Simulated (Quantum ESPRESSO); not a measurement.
Input of a Quantum ESPRESSO 7.5 run:

pw.in

```
&CONTROL
  calculation = 'vc-relax'
  prefix = 'pwscf'
  outdir = './tmp'
  pseudo_dir = './pseudo'
  tprnfor = .true.
  tstress = .true.
  disk_io = 'low'
  nstep = 40
  forc_conv_thr = 0.0004
  etot_conv_thr = 1d-05
/
&SYSTEM
  ibrav = 0
  A = 2.83632511
  nat = 2
  ntyp = 2
  ecutwfc = 63
  ecutrho = 506
  nbnd = 15
  occupations = 'smearing'
  smearing = 'fd'
  degauss = 0.00367493
/
&ELECTRONS
  conv_thr = 4d-10
  electron_maxstep = 120
  mixing_beta = 0.5
/
&IONS
  ion_dynamics = 'bfgs'
/
&CELL
  cell_dynamics = 'bfgs'
  press = 0
  press_conv_thr = 0.3
/
ATOMIC_SPECIES
Cu    63.5460 Cu.paw.z_11.ld1.psl.v1.0.0-low.upf
O     15.9990 O.pbe-n-kjpaw_psl.0.1.UPF
CELL_PARAMETERS alat
   1.0000000000    0.0000000000    0.0000000000
  -0.4999999982    0.8660254043    0.0000000000
   0.0000000000    0.0000000000    0.9759504544
ATOMIC_POSITIONS alat
Cu     0.0000000000    0.0000000000    0.0000000000
O      0.5000000006    0.2886751348    0.4879752272
K_POINTS automatic
11 11 10 0 0 0
```

Potentials or basis: SSSP 1.3 efficiency PBE.

Command:

```console
$ OMP_NUM_THREADS=1 pw.x -in pw.in > pw.out
```

Problem. What does it give for the band gap on the k mesh?

Solution. None (metal or under the smearing width).

Problem. Estimate the relaxed volume.

Solution. 9.67 Å³/atom.

Final structure:
```xyz
2
Lattice="2.8831 0.0000 0.0000 -1.4416 2.4968 0.0000 0.0000 0.0000 2.6872" Properties=species:S:1:pos:R:3 pbc="T T T"
Cu    0.0000    0.0000    0.0000
O     1.4416    0.8323    1.3436
```

Caveat: an odd number of electrons without spin polarisation forces a metal; a magnetic or distorted state may lie lower; the run has no spin polarisation; semilocal functionals often make such compounds metallic where correlation or magnetic order opens a gap, which also shifts bond lengths. With open d or f shells a metallic result of PBE can be an artefact of self-interaction; +U or a hybrid may open a gap.

Cost: the PBE cell relaxation behind this (2 atoms in its input) took 90 s of wall time on one thread of Intel Xeon 6975P-C (Granite Rapids). The host was shared with other jobs, which can slow a run.
